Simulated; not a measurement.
# PtS (F-43m): reference runs

Reference runs on PtS: the cell as given and a disturbed copy.

All numbers are computed with an electronic-structure code; they aren't measurements. Logs are shortened: lines on timing, memory, paths and dates and some standing lists are left out, and cuts for length are marked.

## (1) The structure

The structure is cubic, space group F-43m (No. 216). Conventional cell: a = 5.791 Å, b = 5.791 Å, c = 5.791 Å, α = 90.00°, β = 90.00°, γ = 90.00°. Pt (site symmetry -43m) has 4 S at 2.51 Å as nearest neighbours. S (site symmetry -43m) has 4 Pt at 2.51 Å as nearest neighbours.

The cell comes from a database or a generator and needn't be the stable form of this composition.

## (2) Single point, PBE

Input file input.yaml:

```yaml
crystal:
  lattice:
    - [0.0, 2.89540833, 2.89540833]
    - [2.89540833, 0.0, 2.89540833]
    - [2.89540833, 2.89540833, 0.0]
  atoms:
    - { symbol: Pt, position: [0.0, 0.0, 0.0] }
    - { symbol: S, position: [0.25, 0.25, 0.25] }
hamiltonian:
  xc: pbe
  pseudopotentials: { kind: paw }
kpoints:
  mp_grid: { grid: [8, 8, 8] }
scf:
  occupations: { method: fermi_dirac, width: 0.05 }
output:
  forces: true
  stress: true
  eigenvalues: true
```

Potentials or basis: built-in PAW.

Started as:

```sh
> dft run input.yaml --threads 2 --pin off --max-ram 5632MiB --backend cpu --events-out ev --progress --plain --runs-dir out
```

The log of the run:

```text
Warning: RAYON_NUM_THREADS=2 ignored (pool sized by the plan → 2); use --threads N
Engine: dft, aarch64-unknown-linux-gnu
Pseudopotentials: kind: paw
Pseudopotential: Pt, paw, valence charge 18, recommended cutoff 420 eV (normal), Pt.paw
Pseudopotential: S, paw, valence charge 6, recommended cutoff 420 eV (normal), S.paw
Functional definition: PBE
  parameter kappa = 0.804
  parameter beta = 0.06672455060314922
  exchange = pbe_x(kappa = kappa, mu = beta*pi^2/3)
  correlation = pbe_c(beta = beta)
Crystal: 2 atoms, lattice volume = 48.547 Å³
Basis set: ecut = 420 eV, 941 PW (Γ), exchange–correlation on 60×60×60 points (8 copies of the dense FFT grid, shifted against one another)
Bands: 16, of which v1, the nominal top of the filled ones, is band 12 counted from 1 (11 counted from 0)
Symmetry: 24 space group operations
Space group: F-43m (ITA 216), of the structure as read, at distance tolerance 3.6e-5 Å
k-points: 29 of 512 (time reversal used)
Non-local potential: Pt, projectors of the file, l = 0: 3, l = 1: 2, l = 2: 2, l = 3: 1
Non-local potential: S, projectors of the file, l = 0: 2, l = 1: 2, l = 2: 2
PAW form: soft (Blöchl's): semilocal exchange-correlation on the pseudo side does not see the compensation charge
PAW one-centre angular grid: Pt, 590 points (default); XC on 64 Gauss nodes
PAW one-centre angular grid: S, 110 points (default); XC on 64 Gauss nodes
Initial density: superposition of atomic densities (neutral atoms: chi_scale 0, normalization atom), corrected by the library's trained network
Initial wavefunctions: pseudopotential atomic-orbital guess
Functional: x = pbe(κ = 0.804, μ = 0.2195149727645171), c = pbe(β = 0.06672455060314922)
SCF iter   1: F=—  HF=-13424.572271 eV  |F-HF|=—  |Δ(HF+E_count)|=         —  Δρ=2.72e-3  dr2=4.34e-3  ethr=1.77e-3  ⟨swp⟩=5.3  Hψ=2387  notcnv=0
preconditioner: auto → LDOS  [metal: Δε(μ)=0.037 eV  Ē_g=8.744 eV  σ=0.050 eV  W_gap=0.18  n_scr=14 (ndim 8)  ℏωp=21.3 eV  f_vac=0.069  D(μ)=2.78/eV (n_scr^D=26)  β→1.0]
SCF iter   2: F=—  HF=-13424.573177 eV  |F-HF|=—  |Δ(HF+E_count)|=   9.06e-4  Δρ=1.01e-3  dr2=9.98e-4  ethr=1.81e-5  ⟨swp⟩=2.2  Hψ=1018  notcnv=0
SCF iter   3: F=—  HF=-13424.573030 eV  |F-HF|=—  |Δ(HF+E_count)|=   1.47e-4  Δρ=3.06e-4  dr2=6.71e-5  ethr=4.16e-6  ⟨swp⟩=1.7  Hψ=614  notcnv=0  defer=1
SCF iter   4: F=—  HF=-13424.573013 eV  |F-HF|=—  |Δ(HF+E_count)|=   1.77e-5  Δρ=4.28e-5  dr2=1.19e-6  ethr=2.80e-7  ⟨swp⟩=1.9  Hψ=641  notcnv=0  defer=1
iter 5 did not close the SCF: its close was put off for the readings that it lacked (scf_convergence_deferred on its scf_iter line)
SCF iter   5: F=-13424.573013 eV  HF=-13424.573013 eV  |F-HF|=2.07e-9  |Δ(HF+E_count)|=   6.05e-7  Δρ=7.86e-6  dr2=4.08e-8  ethr=4.94e-9  ⟨swp⟩=2.0  Hψ=672  notcnv=0  defer=1
SCF iter   6: F=-13424.573013 eV  HF=-13424.573013 eV  |F-HF|=1.40e-9  |Δ(HF+E_count)|=   1.79e-8  Δρ=2.59e-6  dr2=2.38e-9  ethr=1.70e-10  ⟨swp⟩=2.4  Hψ=1654  notcnv=0
SCF 1 converged in 6 iterations: F = -13424.573013 eV  dr2 = 2.38e-9
SCF converged after 6 iterations
Free energy (F): -13424.573013 eV
Harris-Foulkes:  -13424.573013 eV  (|F-HF|=1.40e-9)
Internal energy: -13424.550349 eV  (E = F + TS)
E sigma→0 (E₀):  -13424.561681 eV
Entropy (-TS):   -0.022665 eV (-11.332 meV/atom)
Fermi energy:    8.338325 eV
--- Per-component energies (eV) ---
  E_band       = -376.332403
  E_kinetic    = 737.361313
  E_local      = -2764.881459  (includes V_loc(G=0)·N_el)
  E_nonlocal   = 229.706934
  E_hartree    = 1049.809286
  E_xc         = -354.518904
  E_vxc        = -384.363360  (∫ρ·V_xc dr)
  E_paw        = -10054.504714  (= ΣΔE_a)
  E_vpaw       = -293.771967  (= ΣTr[D̂ρ^β])
  E_aug_tail   = 0.000207  (compensation charges beyond the density's cutoff)
  E_ewald      = -2267.523012
  E_smearing   = -0.022665  (= −TS)
  E_closure    = -0.000000  (closes the sum)
  Σ components = -13424.573013   (vs F -13424.573013, Δ=0.00e0)
--- Forces (eV/Å), atoms counted from 1 ---
  atom   1  Pt    -0.00000000    -0.00000000    -0.00000000
  atom   2  S     -0.00000000    -0.00000000     0.00000000
  max |Σ_I F_I| component: 3.70e-16 eV/Å
--- Stress (GPa, compression-positive) ---
      -13.605378       0.000000       0.000000
        0.000000     -13.605378      -0.000000
        0.000000      -0.000000     -13.605378
  P = ⅓ Tr σ = -13.6054 GPa (-136.054 kbar)
--- Band table (eV; the first three rows and the last of 29) ---
  k-point 0: bands = ["-89.5418", "-43.7786", "-43.7786", "-43.7786", "-5.4042", "3.4334", "3.4334", "3.4334", "6.0402", "6.0402", "8.9198", "9.9870", "9.9870", "9.9870", "15.1917", "15.1917"]
  k-point 1: bands = ["-89.5418", "-43.7791", "-43.7787", "-43.7787", "-5.3307", "3.3226", "3.4838", "3.4838", "6.0268", "6.0268", "8.7485", "9.8339", "9.8339", "10.0771", "14.7564", "15.3932"]
  k-point 2: bands = ["-89.5417", "-43.7804", "-43.7789", "-43.7789", "-5.1477", "3.1346", "3.5996", "3.5996", "6.0349", "6.0349", "7.8654", "9.4360", "9.4360", "10.6140", "14.5082", "15.8040"]
  k-point 28: bands = ["-89.5417", "-43.7814", "-43.7807", "-43.7800", "-4.6978", "3.2744", "3.4997", "4.3413", "5.8875", "6.2555", "6.4136", "6.9674", "8.0980", "13.3386", "14.5065", "15.9049"]
```

It took 0.91 s on 2 threads of Arm Neoverse V2, shared host; peak memory 0.31 GiB.

What came out:

```
Free energy            : -13424.5730 eV
Pressure               : -13.6 GPa
Band gap on the k mesh : none (metal or under the smearing width)
```

## (3) Single point, PBE (atoms moved at random, drawn with an rms of 0.05 Å)

Changes to input.yaml since step 2:

```diff
@@ -6,4 +6,4 @@
   atoms:
-    - { symbol: Pt, position: [0.0, 0.0, 0.0] }
-    - { symbol: S, position: [0.25, 0.25, 0.25] }
+    - { symbol: Pt, position: [0.002568, -0.000326, 0.001521] }
+    - { symbol: S, position: [0.242382, 0.241703, 0.266647] }
 hamiltonian:
```

Potentials or basis: built-in PAW.

Started as:

```sh
> dft run input.yaml --threads 2 --pin off --max-ram 5632MiB --backend cpu --events-out ev --progress --plain --runs-dir out
```

The log of the run:

```text
Warning: RAYON_NUM_THREADS=2 ignored (pool sized by the plan → 2); use --threads N
Engine: dft, aarch64-unknown-linux-gnu
Pseudopotentials: kind: paw
Pseudopotential: Pt, paw, valence charge 18, recommended cutoff 420 eV (normal), Pt.paw
Pseudopotential: S, paw, valence charge 6, recommended cutoff 420 eV (normal), S.paw
Functional definition: PBE
  parameter kappa = 0.804
  parameter beta = 0.06672455060314922
  exchange = pbe_x(kappa = kappa, mu = beta*pi^2/3)
  correlation = pbe_c(beta = beta)
Crystal: 2 atoms, lattice volume = 48.547 Å³
Basis set: ecut = 420 eV, 941 PW (Γ), exchange–correlation on 60×60×60 points (8 copies of the dense FFT grid, shifted against one another)
Bands: 16, of which v1, the nominal top of the filled ones, is band 12 counted from 1 (11 counted from 0)
Symmetry: 1 space group operations
Space group: P1 (ITA 1), of the structure as read, at distance tolerance 3.6e-5 Å
k-points: 260 of 512 (time reversal used)
Non-local potential: Pt, projectors of the file, l = 0: 3, l = 1: 2, l = 2: 2, l = 3: 1
Non-local potential: S, projectors of the file, l = 0: 2, l = 1: 2, l = 2: 2
PAW form: soft (Blöchl's): semilocal exchange-correlation on the pseudo side does not see the compensation charge
PAW one-centre angular grid: Pt, 590 points (default); XC on 64 Gauss nodes
PAW one-centre angular grid: S, 110 points (default); XC on 64 Gauss nodes
Initial density: superposition of atomic densities (neutral atoms: chi_scale 0, normalization atom), corrected by the library's trained network
Initial wavefunctions: pseudopotential atomic-orbital guess
Functional: x = pbe(κ = 0.804, μ = 0.2195149727645171), c = pbe(β = 0.06672455060314922)
SCF iter   1: F=—  HF=-13424.570766 eV  |F-HF|=—  |Δ(HF+E_count)|=         —  Δρ=2.74e-3  dr2=4.17e-3  ethr=1.77e-3  ⟨swp⟩=5.2  Hψ=21403  notcnv=0
preconditioner: auto → LDOS  [metal: Δε(μ)=0.001 eV  Ē_g=8.739 eV  σ=0.050 eV  W_gap=0.00  n_scr=14 (ndim 8)  ℏωp=21.3 eV  f_vac=0.069  D(μ)=2.86/eV (n_scr^D=26)  β→1.0]
SCF iter   2: F=—  HF=-13424.571730 eV  |F-HF|=—  |Δ(HF+E_count)|=   9.64e-4  Δρ=1.05e-3  dr2=1.05e-3  ethr=1.74e-5  ⟨swp⟩=2.1  Hψ=9235  notcnv=0
SCF iter   3: F=—  HF=-13424.571600 eV  |F-HF|=—  |Δ(HF+E_count)|=   1.31e-4  Δρ=5.01e-4  dr2=1.68e-4  ethr=4.36e-6  ⟨swp⟩=2.3  Hψ=6096  notcnv=0
SCF iter   4: F=—  HF=-13424.571560 eV  |F-HF|=—  |Δ(HF+E_count)|=   3.92e-5  Δρ=1.95e-4  dr2=2.24e-5  ethr=7.00e-7  ⟨swp⟩=2.1  Hψ=6140  notcnv=0
SCF iter   5: F=—  HF=-13424.571557 eV  |F-HF|=—  |Δ(HF+E_count)|=   3.19e-6  Δρ=4.13e-5  dr2=8.66e-7  ethr=9.35e-8  ⟨swp⟩=2.0  Hψ=6161  notcnv=0
SCF iter   6: F=-13424.571558 eV  HF=-13424.571558 eV  |F-HF|=2.15e-8  |Δ(HF+E_count)|=   5.82e-7  Δρ=1.22e-5  dr2=8.08e-8  ethr=4.17e-10  ⟨swp⟩=3.0  Hψ=17665  notcnv=0
SCF 1 converged in 6 iterations: F = -13424.571558 eV  dr2 = 8.08e-8
SCF converged after 6 iterations
Free energy (F): -13424.571558 eV
Harris-Foulkes:  -13424.571558 eV  (|F-HF|=2.15e-8)
Internal energy: -13424.548531 eV  (E = F + TS)
E sigma→0 (E₀):  -13424.560044 eV
Entropy (-TS):   -0.023027 eV (-11.514 meV/atom)
Fermi energy:    8.335599 eV
--- Per-component energies (eV) ---
  E_band       = -376.388355
  E_kinetic    = 737.412181
  E_local      = -2765.322212  (includes V_loc(G=0)·N_el)
  E_nonlocal   = 229.702868
  E_hartree    = 1049.992652
  E_xc         = -354.536533
  E_vxc        = -384.386219  (∫ρ·V_xc dr)
  E_paw        = -10054.509197  (= ΣΔE_a)
  E_vpaw       = -293.781906  (= ΣTr[D̂ρ^β])
  E_aug_tail   = 0.000206  (compensation charges beyond the density's cutoff)
  E_ewald      = -2267.288496
  E_smearing   = -0.023027  (= −TS)
  E_closure    = 0.000000  (closes the sum)
  Σ components = -13424.571558   (vs F -13424.571558, Δ=0.00e0)
--- Forces (eV/Å), atoms counted from 1 ---
  atom   1  Pt     0.01766185     0.01299265    -0.04302334
  atom   2  S     -0.01766642    -0.01299715     0.04302972
  max |Σ_I F_I| component: 6.38e-6 eV/Å
--- Stress (GPa, compression-positive) ---
      -13.518775      -0.337352       0.073237
       -0.337351     -13.520505       0.121630
        0.073238       0.121631     -13.496719
  P = ⅓ Tr σ = -13.5120 GPa (-135.120 kbar)
--- Band table (eV; the first three rows and the last of 260) ---
  k-point 0: bands = ["-89.5439", "-43.8240", "-43.7733", "-43.7457", "-5.4082", "3.3098", "3.4461", "3.5368", "6.0369", "6.0438", "8.9061", "9.8881", "9.9843", "10.0964", "15.1847", "15.1959"]
  k-point 1: bands = ["-89.5439", "-43.8245", "-43.7734", "-43.7458", "-5.3320", "3.2059", "3.5055", "3.5921", "6.0180", "6.0217", "8.7406", "9.7394", "9.7937", "10.1520", "14.7980", "15.4067"]
  k-point 2: bands = ["-89.5439", "-43.8257", "-43.7737", "-43.7460", "-5.1418", "3.0245", "3.6545", "3.7193", "6.0086", "6.0178", "7.8193", "9.3437", "9.3460", "10.6570", "14.6061", "15.7894"]
  k-point 259: bands = ["-89.5439", "-43.8255", "-43.7759", "-43.7463", "-4.8733", "3.0425", "3.7447", "3.7845", "6.1389", "6.2289", "6.3655", "8.6713", "8.7910", "11.1408", "15.7140", "15.9626"]
```

It took 6.7 s on 2 threads of Arm Neoverse V2, shared host; peak memory 0.48 GiB.

What came out:

```yaml
Free_energy: -13424.5716 eV
Pressure: -13.5 GPa
Largest_force: 0.048 eV/Å
Band_gap_on_the_k_mesh: none (metal or under the smearing width)
```

Forces on the atoms (eV/Å):
```
Pt   0.018  0.013 -0.043
S   -0.018 -0.013  0.043
```

Levels at points of the mesh, in eV from the Fermi level:
| k point | band 8 | band 9 | band 10 | band 11 | band 12 | band 13 | band 14 | band 15 | band 16 |
| --- | --- | --- | --- | --- | --- | --- | --- | --- | --- |
| (0.00, 0.00, 0.00) | -4.80 | -2.30 | -2.29 | 0.57 | 1.55 | 1.65 | 1.76 | 6.85 | 6.86 |
| (0.00, 0.00, -0.50) | -4.47 | -2.19 | -2.15 | -2.06 | 0.25 | 0.31 | 2.86 | 7.46 | 7.74 |
| (0.00, -0.50, 0.00) | -4.63 | -2.17 | -2.10 | -1.90 | 0.45 | 0.55 | 2.74 | 7.31 | 7.61 |
| (0.00, -0.50, -0.50) | -3.94 | -2.28 | -1.95 | -1.92 | -1.05 | -0.96 | 4.63 | 4.85 | 8.94 |
| (-0.50, 0.00, 0.00) | -4.65 | -2.17 | -2.10 | -1.89 | 0.48 | 0.57 | 2.73 | 7.30 | 7.61 |
| (-0.50, 0.00, -0.50) | -3.96 | -2.28 | -1.95 | -1.92 | -1.04 | -0.97 | 4.63 | 4.85 | 8.94 |
| (-0.50, -0.50, 0.00) | -3.85 | -2.28 | -1.95 | -1.92 | -1.11 | -0.90 | 4.62 | 4.87 | 8.94 |
| (-0.50, -0.50, -0.50) | -4.55 | -2.20 | -2.11 | -1.97 | 0.34 | 0.46 | 2.81 | 7.38 | 7.63 |

Spin-orbit coupling is left out, which matters for the levels of Pt.
